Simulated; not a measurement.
This Sn₃S₅ structure is the end of a relaxation. The cell was found from a structure generator's guess, not taken from experiment.

Level of theory: DFT PBE, scalar-relativistic, plane waves, PAW. Cutoff 420 eV, Γ-centred mesh, Gaussian smearing, no spin polarisation.

```xyz
8
Lattice="3.7795 2.1821 5.6381 -3.7795 2.1821 5.6381 0.0000 -4.3642 5.6381" Properties=species:S:1:pos:R:3 pbc="T T T"
Sn    1.9526    0.0000    8.4572
Sn   -0.9763    1.6910    8.4572
Sn   -0.9763   -1.6910    8.4572
S    -3.0257    0.0000    8.4572
S     1.5128   -2.6203    8.4572
S     1.5128    2.6203    8.4572
S     0.0000    0.0000    6.6781
S     0.0000    0.0000   10.2363
```

The zero of energy is the elements' standard structures at the same level; no fitted shifts are applied. The references include grey tin.

Problem. What space group does it have?

Solution. R32 (No. 155). Conventional cell: a = 7.559 Å, c = 16.914 Å. Sn has 5 S at 2.58–2.66 Å and 2 Sn at 3.38 Å; around S on a site of symmetry 2 lie 3 Sn at 2.58–2.66 Å; S on a site of symmetry 3 has 3 Sn at 2.64 Å.

Problem. What is its formation energy per atom?

Solution. −0.11 eV/atom.

Problem. Is it a metal?

Solution. Yes, bands cross the Fermi level on the 6×6×6 mesh.

The last run used a 6×6×6 mesh for its 8-atom cell and Gaussian smearing of 0.10 eV. No dispersion correction is applied, so the spacing and binding between layers, chains or molecules are poorly described. The reference form of S is held partly by dispersion forces, which this level lacks. A later test with randomly moved atoms led to a structure 21 meV/atom lower, so this end is a saddle point or a shallow minimum. Another cell of the same search, in P1, lies 21 meV/atom lower, so this cell isn't the stable form at this level.

Time and hardware: 3 of the runs behind this (PBE cell relaxation; inputs of 8 atoms) took 56 s to 4.4 min of wall time each, on 1 to 4 threads of Intel Xeon Platinum 8259CL (Skylake/Cascade Lake). Launch command of the longest: `dft run input.yaml --threads 1 --pin off --max-ram 2560MiB --backend cpu --events-out ev --progress --plain --runs-dir out`. The hosts were shared, and the program was a development build.
